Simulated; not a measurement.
Elements on the sites of an ideal fcc lattice, at a guessed lattice constant:

```yaml
crystal:
  lattice:
    - [-5.93428, 3.95619, 1.97809]
    - [5.93428, 3.95619, -1.97809]
    - [-1.97809, -3.95619, -5.93428]
  atoms:
    - { symbol: Cu, position: [0.10000, 0.70000, 0.80000] }
    - { symbol: Cu, position: [0.20000, 0.40000, 0.60000] }
    - { symbol: Cu, position: [0.70000, 0.90000, 0.60000] }
    - { symbol: Cu, position: [0.90000, 0.30000, 0.20000] }
    - { symbol: Pd, position: [0.15000, 0.05000, 0.70000] }
    - { symbol: Pd, position: [0.30000, 0.10000, 0.40000] }
    - { symbol: Pd, position: [0.80000, 0.60000, 0.40000] }
    - { symbol: Pd, position: [0.95000, 0.65000, 0.10000] }
    - { symbol: Ag, position: [0.60000, 0.20000, 0.80000] }
    - { symbol: Ag, position: [0.40000, 0.80000, 0.20000] }
    - { symbol: Ag, position: [0.85000, 0.95000, 0.30000] }
    - { symbol: Ag, position: [0.45000, 0.15000, 0.10000] }
    - { symbol: Os, position: [0.05000, 0.35000, 0.90000] }
    - { symbol: Os, position: [0.55000, 0.85000, 0.90000] }
    - { symbol: Os, position: [0.35000, 0.45000, 0.30000] }
    - { symbol: Os, position: [0.75000, 0.25000, 0.50000] }
    - { symbol: Au, position: [0.25000, 0.75000, 0.50000] }
    - { symbol: Au, position: [0.65000, 0.55000, 0.70000] }
    - { symbol: Au, position: [0.00000, 0.00000, 0.00000] }
    - { symbol: Au, position: [0.50000, 0.50000, 0.00000] }
```

Cell and atoms were relaxed without symmetry on coarser meshes and computed once more. Method: DFT PBE, scalar-relativistic, plane waves, PAW.

Cutoff 420 eV; k points 6×6×5 on the computed 20-atom cell (Γ-centred); Gaussian smearing, width 0.10 eV; no spin polarisation.

The relaxation ran on 2×2×2 (shifted) k points with a smearing of 0.1 eV, from sites shaken by 0.02 Å.

Q: What does the relaxation give?

A: A volume of 15.56 Å³/atom and no gap on the mesh. It lies 0.37 eV/atom above the elements' standard states (static lattices, no corrections for gases). The atoms leave their sites by 0.11 Å (root mean square) and 0.30 Å at most, and the cell stretches by up to 3.7 % at fixed volume.

```yaml
crystal:
  lattice:
    - [-5.79314, 4.10378, 2.04666]
    - [5.79884, 4.11168, -2.04537]
    - [-1.84980, -4.11012, -5.88354]
  atoms:
    - { symbol: Cu, position: [0.11249, 0.69683, 0.79857] }
    - { symbol: Cu, position: [0.19884, 0.40528, 0.59778] }
    - { symbol: Cu, position: [0.69529, 0.89971, 0.60023] }
    - { symbol: Cu, position: [0.89981, 0.29506, 0.20710] }
    - { symbol: Pd, position: [0.14273, 0.04264, 0.70092] }
    - { symbol: Pd, position: [0.30688, 0.11987, 0.40340] }
    - { symbol: Pd, position: [0.79133, 0.58878, 0.40327] }
    - { symbol: Pd, position: [0.95142, 0.64187, 0.09825] }
    - { symbol: Ag, position: [0.60134, 0.19165, 0.80333] }
    - { symbol: Ag, position: [0.40770, 0.81539, 0.21092] }
    - { symbol: Ag, position: [0.85310, 0.96006, 0.30792] }
    - { symbol: Ag, position: [0.45963, 0.15039, 0.10596] }
    - { symbol: Os, position: [0.05269, 0.35085, 0.89217] }
    - { symbol: Os, position: [0.54048, 0.84204, 0.89014] }
    - { symbol: Os, position: [0.31905, 0.43381, 0.26487] }
    - { symbol: Os, position: [0.78855, 0.27740, 0.54616] }
    - { symbol: Au, position: [0.24302, 0.73731, 0.49768] }
    - { symbol: Au, position: [0.64667, 0.55397, 0.69374] }
    - { symbol: Au, position: [0.98682, 0.99818, 0.99411] }
    - { symbol: Au, position: [0.49676, 0.50617, 0.99608] }
```

The final mesh leaves forces up to 0.23 eV/Å and stresses up to 0.8 GPa: the relaxation ran on a coarser mesh, so the cell's shape, its bonds and its energy belong partly to that mesh.

Spin-orbit coupling is left out, which matters for the bands of heavy elements. Spin polarisation was left out, and a magnetic state may lie lower.

Cost: 2 runs of about 26 core-minutes in all (earlier runs that led there not counted), on Arm Neoverse V2 (shared hosts).